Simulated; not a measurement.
# Ni: forces and stress of a distorted cell

System: elemental Ni built from the ReO3 structure and then distorted, one atom being moved towards a neighbour.

Level of theory: PBE (all-electron LAPW, scalar relativity, no spin–orbit coupling, point nuclei). Occupations are Fermi–Dirac at 0.15 eV on a coarse k-mesh, 2×2×2 (shift 0.5, 0.5, 0.5 mesh steps); the results hold for that mesh. For a metal, stress, forces and moments on so few k-points can be far from the converged ones. The run is spin-unpolarised. With Ni in the cell, a run with spin could end lower. Atoms are numbered as listed.

Extended XYZ with forces in eV/Å (energy in eV, pressure in GPa):

```xyz
4
Lattice="4.2918 -0.0625 -0.0663 -0.0625 4.2348 -0.0462 -0.0663 -0.0462 4.4906" Properties=species:S:1:pos:R:3:forces:R:3 pbc="T T T" free_energy=-165525.4692 pressure=0.76
Ni    2.7841    0.6379    1.6631    1.8684   -0.2674   -0.7970
Ni    5.0920    0.6995    1.5429   -3.3878    0.6071   -0.4381
Ni    2.9992    2.7732    1.5179    0.9408   -0.2994   -0.4482
Ni    2.9065    0.5992    3.7813    0.5786   -0.0402    1.6833
```

Stress tensor (GPa, compression positive):
```
 4.96 -1.63  0.46
-1.63  0.97 -0.45
 0.46 -0.45 -3.66
```

Task: What does PBE (spin-polarised) give for this geometry? Spin-polarised from the start moments 2, 2, 2, 2 μB (atoms as listed), with no search for lower states.

Result: Relative to PBE without spin, the pressure increases by 0.14 GPa to 0.90 GPa, and the forces move by 0.065 eV/Å (r.m.s. over the atoms). The free energy falls by 15.8 meV an atom. The total moment is 1.84 μB and the absolute moment is 2.35 μB.

Forces in eV/Å:
```
Ni1   1.945 -0.212 -0.826
Ni2  -3.397  0.544 -0.410
Ni3   0.901 -0.301 -0.441
Ni4   0.551 -0.031  1.677
```
